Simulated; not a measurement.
SnS2 built on the CdI2 prototype, relaxed with r2SCAN+rVV10 in a PAW code. Space group P-3m1 (No. 164), trigonal; conventional cell a = 3.661 Å, c = 5.962 Å, 23.06 Å³ an atom. Sn is surrounded by 6 S at 2.57 Å; S is surrounded by 3 Sn at 2.57 Å.

The axes x, y and z are those of this cell:
```yaml
crystal:
  lattice:
    - [3.66075, 0.00000, 0.00000]
    - [-1.83038, 3.17031, 0.00000]
    - [0.00000, 0.00000, 5.96178]
  atoms:
    - { symbol: Sn, position: [0.00000, 0.00000, 0.00000] }
    - { symbol: S, position: [0.33333, 0.66667, 0.24559] }
    - { symbol: S, position: [0.66667, 0.33333, 0.75441] }
```

Unstrained: The PBE gap is indirect, 1.432 eV (Γ–K (0.23 of the way from Γ) to k = (0, 0.464, 0.323)), below the direct gap of 1.917 eV at k = (0, -1/2, 1/4). r2SCAN gives an indirect gap of 1.750 eV, from Γ–K (0.23 of the way from Γ) to k = (0, 0.464, 0.323); the least direct gap is 2.249 eV at k = (0, -1/2, 1/4). With HSE06 the valence top lies at Γ–K (0.23 of the way from Γ) and the conduction bottom at k = (0, 0.464, 0.323), 2.315 eV higher; the smallest vertical gap, at k = (0, -1/2, 1/4), is 2.766 eV. Meshes: PBE 12×12×4, r2SCAN 12×12×4, HSE06 6×6×4. Strains are changes of length per length, and xy shears are angles. After each strain the atoms were relaxed again with r2SCAN+rVV10 within the symmetry that the strain leaves, so tilts or polar shifts that break it weren't tested; points keep the names that they have in the unstrained zone. (Simulation; spin polarisation is off.)

Task: Estimate what isotropic -5.0 % on every length does to the gap.

Result: PBE: the gap goes from 1.432 to 1.282 eV (-0.150 eV); the edges go from Γ–K (0.23) → (0, 0.464, 0.323) to (0, 0.133, -0.164) → (0, 0.445, 0.344). r2SCAN: the gap goes from 1.750 to 1.636 eV (-0.114 eV); the edges go from Γ–K (0.23) → (0, 0.464, 0.323) to (0, 0.133, -0.164) → (0, 0.445, 0.344). HSE06: the gap goes from 2.315 to 2.111 eV (-0.204 eV); the edges go from Γ–K (0.23) → (0, 0.464, 0.323) to (0, 0.133, -0.164) → (0, 0.445, 0.344).

Task: Estimate what uniaxial +0.5 % along z, other directions held does to the gap.

Result: PBE: the gap goes from 1.432 to 1.455 eV (+0.023 eV); the edges go from Γ–K (0.23) → (0, 0.464, 0.323) to Γ–K (0.27) → (0, 0.464, 0.326). r2SCAN: the gap goes from 1.750 to 1.774 eV (+0.024 eV); the edges go from Γ–K (0.23) → (0, 0.464, 0.323) to Γ–K (0.27) → (0, 0.464, 0.326). HSE06: the gap goes from 2.315 to 2.338 eV (+0.023 eV); the edges go from Γ–K (0.23) → (0, 0.464, 0.323) to Γ–K (0.27) → (0, 0.464, 0.326).

Task: Apply epitaxial +5.0 % in the xy plane, free normal strain -4.62 %. How far does the gap move, against the unstrained cell?

Result: PBE: the gap goes from 1.432 to 0.667 eV (-0.765 eV); it turns from indirect (Γ–K (0.23) → (0, 0.464, 0.323)) to direct (Γ). r2SCAN: the gap goes from 1.750 to 1.024 eV (-0.726 eV); it turns from indirect (Γ–K (0.23) → (0, 0.464, 0.323)) to direct (Γ). HSE06: the gap goes from 2.315 to 1.511 eV (-0.804 eV); it turns from indirect (Γ–K (0.23) → (0, 0.464, 0.323)) to direct (Γ).

Task: Apply xy shear, engineering strain (angle) +3.0 %. How far does the gap move, against the unstrained cell?

Result: PBE: the gap goes from 1.432 to 1.288 eV (-0.144 eV); the edges go from Γ–K (0.23) → (0, 0.464, 0.323) to (0.083, 0.083, 0.005) → (0.464, -0.464, 0.307). r2SCAN: the gap goes from 1.750 to 1.598 eV (-0.152 eV); the edges go from Γ–K (0.23) → (0, 0.464, 0.323) to (0.083, 0.083, 0.005) → (0.464, -0.464, 0.307). HSE06: the gap goes from 2.315 to 2.156 eV (-0.159 eV); the edges go from Γ–K (0.23) → (0, 0.464, 0.323) to (0.083, 0.083, 0.005) → (0.464, -0.464, 0.307).

No spin-orbit coupling is included; it can move band edges with weight on the heavy atoms by tenths of an eV.

Where an edge lies off the special points, it is a point of the mesh or the k point where a search put PBE's edge or least direct gap, reused for the other functionals, whose own edges may lie a little apart.

Coordinates of k points refer to the reciprocal vectors of the primitive cell of the runs.

The meshes of the hybrids are coarse, so their gaps aren't converged to the digits shown.

Wall-clock times with 3 atoms in the input: PBE single point (5 runs), 1.6 to 5.2 s each; r2SCAN single point (5 runs), 3.2 to 10 s each; HSE06 single point (5 runs), 51 s to 1.8 min each. They ran on 4 threads of Intel Xeon at 2.7 GHz. Launch command: `dft run input.yaml --threads 4 --pin off --max-ram 4608MiB --backend cpu --events-out ev --progress --plain --runs-dir out`. Each time covers all that its run computed. The hosts were shared, and the program was a development build.
